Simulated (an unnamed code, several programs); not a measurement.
AlGa3Sb4, ordered on the zincblende lattice (P-4m2) with 8 atoms a cell, relaxed with r2SCAN in the unnamed code (plane waves, PAW): it is tetragonal, P-4m2 (No. 115); conventional cell a = 4.351 Å, c = 12.255 Å, 29.00 Å³ an atom. Al is surrounded by 4 Sb at 2.67 Å; Sb is surrounded by 2 Ga at 2.66 Å and 2 Al at 2.67 Å; Ga is surrounded by 4 Sb at 2.66 Å; Sb is surrounded by 4 Ga at 2.66 Å. The cell was then scaled with its shape and fractional coordinates held, which makes it stiffer than a relaxed compression. Values at 0 K without nuclear motion; spin polarisation is off, and the phase may be a hypothetical one.

```csv
V (Å³/atom),E (meV/atom)
27.256,19.72
28.996,0.00
29.865,4.21
30.735,15.88
```

Q: Pass a cubic E = c₀ + c₁u + c₂u² + c₃u³, with u = V − 29.213 Å³, through these points.

A: c₀ = 0.28, c₁ = +2.511, c₂ = 5.644, c₃ = -0.3660 (meV and Å³).

Q: Where is the minimum, and what bulk modulus follows?

A: dE/du = 0 at u = -0.218, so V₀ = 29.00 Å³. B = V₀ d²E/dV² = 29.00 × (2c₂ + 6c₃u) = 29.00 × 11.766 = 341 meV/Å³, and 1 meV/Å³ is 0.16022 GPa: 55 GPa. A third-order Birch-Murnaghan fit to all five points gives 28.99 Å³ and 54 GPa.

Q: Predict the energy and the pressure at the withheld volume, 28.126 Å³.

A: With u = -1.087: E ≈ 4.69 meV and P = −dE/dV ≈ +1.77 GPa. The run gives 4.63 meV and, from its stress, +1.76 GPa.

Run times: 5 of the runs behind this (r2SCAN single point; inputs of 8 atoms) took 24 to 30 s of wall time each (median 28 s), on 2 threads of Arm Neoverse V1. Launch command: `dft run input.yaml --threads 2 --pin off --max-ram 3686MiB --backend cpu --events-out ev --progress --plain --runs-dir out`. The hosts were shared with other jobs. The unnamed code was a development build.
